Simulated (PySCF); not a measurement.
## A series of derivatives of methane

Parent skeleton `[CH4:1]`; one hydrogen on atom 1 is replaced by X. Hydrogens on one atom are averaged.

[PySCF 2.14: geometry: GFN2-xTB; shieldings: GIAO PBE0/pcSseg-1; no solvent; single conformer; one averaged value for each set of equivalent atoms; relativity neglected]

Referencing at the same level of theory: TMS for $^{13}$C (186.93 ppm), $^{1}$H (31.72 ppm).

Parent (X = H): C1 -5.5, H(C1) 0.24 ppm. Effects are Δδ = δ(X) − δ(H), positive for deshielding.

Question: Give Δδ (ppm) for X = CHCl2, iPr, COCH3, C2H5, F, SCH3, CH3, OCHF2, CH2F.

Answer: 
```
    X    SMILES     C1  H(C1)
CHCl2  CC(Cl)Cl  +40.0  +1.69
  iPr    CC(C)C  +32.1  +0.72
COCH3   CC(C)=O  +37.6  +1.85
 C2H5       CCC  +24.3  +0.76
    F        CF  +78.5  +4.37
 SCH3       CSC  +28.6  +1.75
  CH3        CC  +15.0  +0.74
OCHF2   COC(F)F  +61.6  +3.51
 CH2F       CCF  +24.3  +1.12
```

Question: Which position responds most, and to which substituents?

Answer: C1: from +15.0 ppm with CH3 to +78.5 ppm with F.

Time and hardware: 10 timed runs behind this (PBE0/pcSseg-1 NMR shielding; inputs of 5 to 14 atoms) took 1 to 7.2 s of wall time each (median 4.7 s), on one thread of Arm Neoverse V1 or Intel Xeon Platinum 8259CL (where recorded). Some hosts were shared with other jobs.
